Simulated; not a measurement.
TiSe, 2 atoms in the cell. The typed cell holds 2 atoms: a = 3.204 Å, b = 3.204 Å, c = 3.204 Å, α = 90.00°, β = 90.00°, γ = 90.00°. The cell was built by a generator and needn't be a form met in nature. The cell isn't the ideal one: atoms moved at random, drawn with an rms of 0.05 Å.

| Quantity | Value |
| --- | --- |
| Program | unnamed code |
| Task | single point |
| Functional | PBE |
| Potentials or basis | all-electron LAPW, scalar-relativistic |
| Cutoff | 250 eV (chosen from the basis error) |
| Basis error allowed | 0.001 eV/atom |
| k mesh | 8 × 8 × 8 |
| Occupations | fermi-dirac, width 0.05 eV |
| Spin | no spin polarisation |

Potentials or basis: all-electron LAPW, scalar-relativistic.

Launch:

```console
$ dft run input.yaml --threads 1 --pin off --max-ram 3072MiB --backend cpu --events-out ev --progress --plain --runs-dir out
```

Hardware: 1 thread of Arm Neoverse V1 (shared host).

Task: Estimate the wall time of this run.

Result: Wall time 74 s on 1 thread of Arm Neoverse V1, with other jobs on the host, peak memory 0.56 GiB. Counts: scf iterations 7, plane waves 305, k points 260, bands 22.
